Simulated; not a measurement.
Level of theory: DFT PBE, scalar-relativistic, plane waves, PAW. Several structures of Mg₃SnO₄ were relaxed, and the powder pattern of one of them was computed from 10° to 70° in 2θ (λ = 1.5406 Å; lines under 1 % are left out).

Cu Kα1 powder pattern (kinematic, no thermal factors).
2θ (°) (relative intensity): 15.67 (85), 23.60 (51), 29.65 (100), 30.70 (68), 31.64 (21), 33.70 (92), 38.23 (54), 39.85 (15), 43.91 (49), 48.28 (6), 50.45 (34), 52.60 (52), 53.27 (8), 55.24 (18), 56.99 (2), 57.68 (22), 58.42 (23), 61.55 (11), 62.15 (9), 62.70 (17), 63.94 (15), 65.56 (15), 66.09 (2), 66.87 (9), 67.97 (16)

Task: Which structure gives it?
A.

```
Mg Sn O
1.0
     3.47677    0.00000    0.00000
    -1.73838    3.01097    0.00000
     0.00000    0.00000   11.30131
Mg Sn O
3 1 4
Direct
  0.66667 0.33333 0.31944
  0.66667 0.33333 0.69490
  0.00000 0.00000 0.50815
  0.00000 0.00000 0.05435
  0.66667 0.33333 0.13276
  0.66667 0.33333 0.51000
  0.00000 0.00000 0.31983
  0.00000 0.00000 0.70237
```

B.

```
Mg Sn O
1.0
     3.46456    0.00000    0.00000
    -1.72729    3.00601    0.00000
    -0.14663   -1.86774   10.73099
Mg Sn O
3 1 4
Cartesian
  -0.0558 1.2474 3.3646
  -0.0558 1.2445 7.6348
  -0.0606 -0.7565 5.5097
  1.6789 2.2511 0.3217
  -0.0544 1.2472 1.2408
  -0.0557 1.2458 5.5603
  1.6767 2.2510 3.4071
  -0.0609 -0.7573 7.7486
```

C.

```
Mg Sn O
1.0
     3.36055    0.00000    0.00000
     0.00000    3.36055    0.00000
     0.00000    0.00000    9.88858
Mg Sn O
3 1 4
Direct
  0.00000 0.00000 0.72245
  0.50000 0.50000 0.50000
  0.00000 0.00000 0.27755
  0.50000 0.50000 0.00000
  0.00000 0.50000 0.38886
  0.50000 0.00000 0.16568
  0.00000 0.50000 0.83432
  0.50000 0.00000 0.61114
```

Result: A. Its strongest line, at 2θ = 29.65°, has d = λ/(2 sin θ) = 3.011 Å and is the (1 0 0) reflection of the conventional P3m1 cell with a = 3.477 Å, c = 11.301 Å. The others have their strongest lines at 16.5° (B); 32.2° (C).

The cells needn't be stable.
